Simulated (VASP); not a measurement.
# Pt: convergence, surface energy

Pt, slab, 8 atoms in the cell. PBE; PAW potentials Pt (PBE set). VASP 6.6.1.

Wanted: surface energy within 0.02 J/m²; top spacing change within 0.8 % of the bulk spacing; face levels within 0.05 eV.

Crystal: Pt, Fm-3m; Vacuum (Å): 12; k-point spacing in the plane (1/Å): 0.25; Face: (1 1 1).

Face levels: vacuum level at each face, counted from the Fermi level.

The series start from free planes on each face: 1; EDIFFG: -0.02; ionic algorithm: IBRION 2; LREAL: .FALSE.; Cutoff ENCUT (eV): 300; atomic planes: 4. Each series keeps the choices made before it, and each single choice may use up half of a tolerance. Times cover all steps of a run.

## Free planes on each face

| Free planes on each face | Surface energy (J/m²) | Top spacing change (% of the bulk spacing) | Face levels, largest deviation (eV) | Time (s) |
|---|---|---|---|---|
| 1 | 1.511 | 0.42 | 0.002 | 28 |
| all (reference) | 1.510 | 0.49 | 0.000 | 24 |

Chosen: 1, the loosest value from which every tighter one stays within half of the tolerance.

## EDIFFG

| EDIFFG | Surface energy (J/m²) | Top spacing change (% of the bulk spacing) | Face levels, largest deviation (eV) | Time (s) |
|---|---|---|---|---|
| -0.1 | 1.512 | 0.00 | 0.004 | 21 |
| -0.05 | 1.511 | 0.12 | 0.003 | 24 |
| -0.02 | 1.511 | 0.42 | 0.000 | 28 |
| -0.005 (reference) | 1.511 | 0.42 | 0.000 | 26 |

Chosen: -0.05.

## Ionic algorithm

| Ionic algorithm | Surface energy (J/m²) | Top spacing change (% of the bulk spacing) | Face levels, largest deviation (eV) | Time (s) |
|---|---|---|---|---|
| IBRION 2 | 1.511 | 0.12 | 0.000 | 24 |
| IBRION 1 | 1.511 | 0.12 | 0.000 | 24 |
| IBRION 1, MAXMIX 40 | 1.511 | 0.12 | 0.000 | 24 |
| IBRION 2, POTIM 0.2 | 1.511 | 0.20 | 0.001 | 26 |
| IBRION 3 | 1.511 | 0.08 | 0.000 | 24 |

Chosen: IBRION 2; no other choice that stays within half of the tolerance saves 30 % of the time.

## LREAL

| LREAL | Surface energy (J/m²) | Top spacing change (% of the bulk spacing) | Face levels, largest deviation (eV) | Time (s) |
|---|---|---|---|---|
| .FALSE. | 1.511 | 0.12 | 0.000 | 24 |
| Auto | 1.511 | 0.12 | 0.000 | 34 |

Chosen: .FALSE..

## Cutoff ENCUT (eV)

| Cutoff ENCUT (eV) | Surface energy (J/m²) | Top spacing change (% of the bulk spacing) | Face levels, largest deviation (eV) | Time (s) |
|---|---|---|---|---|
| 230 | 1.509 | 0.14 | 0.004 | 16 |
| 260 | 1.510 | 0.12 | 0.001 | 19 |
| 300 | 1.511 | 0.12 | 0.000 | 24 |
| 340 (reference) | 1.512 | 0.13 | 0.000 | 27 |

Chosen: 230.

## Atomic planes

| Atomic planes | Surface energy (J/m²) | Top spacing change (% of the bulk spacing) | Face levels, largest deviation (eV) | Time (s) |
|---|---|---|---|---|
| 3 | 1.555 | 0.95 | 0.022 | 14 |
| 4 | 1.509 | 0.14 | 0.068 | 16 |
| 6 | 1.545 | 1.33 | 0.037 | 32 |
| 8 (reference) | 1.542 | 1.28 | 0.000 | 52 |

Chosen: 8; the next looser run is off by more than half of the tolerance, so convergence isn't shown beyond this value.

## All choices together

| Input | Surface energy (J/m²) | Top spacing change (% of the bulk spacing) | Face levels, largest deviation (eV) | Time (s) |
|---|---|---|---|---|
| program defaults, 7 A of vacuum, k spacing 0.5 1/A (naive) | 1.529 | -0.52 | 0.169 | 4.6 |
| chosen settings | 1.542 | 1.28 | 0.008 | 52 |
| reference settings throughout | 1.542 | 1.07 | 0.000 | 134 |

The chosen settings stay within the tolerance of the reference run, but the reference itself isn't shown to be converged in: atomic planes.

Values of the reference run: Face levels: 5.698, 5.698 eV.

## The input

INCAR.step1:
```
ALGO = Normal
EDIFF = 1E-6
ENCUT = 230
GGA = PE
ISMEAR = 1
KPAR = 4
LASPH = True
LCHARG = False
LREAL = False
LWAVE = False
NELM = 120
PREC = Accurate
SIGMA = 0.1
```

INCAR.step3:
```
ALGO = Normal
AMIN = 0.01
DIPOL = 0.5 0.5 0.5
EDIFF = 1E-7
EDIFFG = -0.05
ENCUT = 230
GGA = PE
IBRION = 2
IDIPOL = 3
ISIF = 2
ISMEAR = 1
KPAR = 4
LASPH = True
LCHARG = False
LDIPOL = True
LREAL = False
LVACPOTAV = True
LVHAR = True
LWAVE = False
NELM = 120
NSW = 80
PREC = Accurate
SIGMA = 0.1
```

KPOINTS.step1:
```
Automatic mesh
0
Gamma
  11 11 23
  0 0 0
```

KPOINTS.step2:
```
Automatic mesh
0
Gamma
  11 11 1
  0 0 0
```

POSCAR.step1:
```
Pt
1.0
    2.8022252699      0.0000000000      0.0000000000
   -1.4011126349      2.4267982708      0.0000000000
    1.4011126349      0.8089327570      2.2880073519
Pt
1
Direct
    0.0000000000      0.0000000000      0.0000000000
```

POSCAR.step2:
```
Pt
1.0
    2.8022252699      0.0000000000      0.0000000000
   -1.4011126349      2.4267982708      0.0000000000
    0.0000000000      0.0000000000     28.0160514657
Pt
8
Direct
    0.3333333333      0.1666666667      0.2141629418
    0.0000000000      0.5000000000      0.2958306727
    0.6666666666      0.8333333334      0.3774984036
    0.3333333333      0.1666666667      0.4591661345
    0.9999999999      0.5000000001      0.5408338655
    0.6666666666      0.8333333334      0.6225015964
    0.3333333332      0.1666666668      0.7041693273
    0.9999999999      0.5000000001      0.7858370582
```

POSCAR.step3:
```
Pt
1.0
    2.8022252699      0.0000000000      0.0000000000
   -1.4011126349      2.4267982708      0.0000000000
    0.0000000000      0.0000000000     28.0160514657
Pt
8
Selective dynamics
Direct
    0.3333333333      0.1666666667      0.2141629418  T T T
    0.0000000000      0.5000000000      0.2958306727  F F F
    0.6666666666      0.8333333334      0.3774984036  F F F
    0.3333333333      0.1666666667      0.4591661345  F F F
    0.9999999999      0.5000000001      0.5408338655  F F F
    0.6666666666      0.8333333334      0.6225015964  F F F
    0.3333333332      0.1666666668      0.7041693273  F F F
    0.9999999999      0.5000000001      0.7858370582  T T T
```

Commands (each step's output is kept before the next begins):
```
cat potpaw_PBE.64/Pt/POTCAR > POTCAR
cp INCAR.step1 INCAR
cp KPOINTS.step1 KPOINTS
cp POSCAR.step1 POSCAR
mpirun -np 4 vasp_std > vasp.out
rm WAVECAR CHG
cp KPOINTS.step2 KPOINTS
cp POSCAR.step2 POSCAR
mpirun -np 4 vasp_std > vasp.out
rm WAVECAR CHG
cp INCAR.step3 INCAR
cp POSCAR.step3 POSCAR
mpirun -np 4 vasp_std > vasp.out
```

The chosen input took VASP 6.6.1 52 s on 4 cores (AMD EPYC 9R45 (Zen 5)), a shared host.
